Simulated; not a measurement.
**Cr$_{3}$B$_{4}$: relaxed-ion elastic tensor**

Theory: DFT PBE, scalar-relativistic, plane waves, PAW. Settings: 420 eV plane-wave cutoff, Γ-centred 12×12×12 mesh, Gaussian smearing of 0.10 eV. No spin polarisation.

The cell, relaxed at this level:
```
Cr B
1.0
     1.47449    0.85130    7.68699
    -1.47449    0.85130    7.68699
     0.00000   -1.70259    7.68699
Cr B
3 4
Direct
  0.12237 0.12237 0.12237
  0.87763 0.87763 0.87763
  0.00000 0.00000 0.00000
  0.39763 0.39763 0.39763
  0.73176 0.73176 0.73176
  0.60237 0.60237 0.60237
  0.26824 0.26824 0.26824
```

The cell was found from a proposed guess, not taken from experiment. In a metal, frequencies and elastic constants depend on the k mesh and the smearing, soft modes and shear constants most.

Question: Give the relaxed-ion elastic constants (GPa, Voigt order xx yy zz yz xz xy, on the Cartesian axes of the cell above).

Answer:
```
597.8 121.0 127.8  -3.4   0.0   0.0
121.0 597.8 127.8   3.4   0.0   0.0
127.8 127.8 456.5   0.0   0.0   0.0
 -3.4   3.4   0.0 119.5   0.0   0.0
  0.0   0.0   0.0   0.0 119.5  -3.4
  0.0   0.0   0.0   0.0  -3.4 238.4
```

Question: Is the crystal stable against homogeneous strain?

Answer: Yes: the least eigenvalue of the tensor is 119.4 GPa.

Question: And the moduli of a polycrystal (Hill averages)?

Answer: B = 265 GPa, G = 172 GPa, E = 425 GPa, ν = 0.23.

Run time: the PBE elastic-constant run behind this (7 atoms in its input) needed 32 min of wall time on one thread of Intel Xeon at 2.7 GHz, with a peak memory of 1.1 GiB. Command: `dft run input.yaml --threads 1 --pin off --max-ram 2560MiB --backend cpu --events-out ev --progress --plain --runs-dir out`. The host was shared, so the time is rough. The program was a development build.
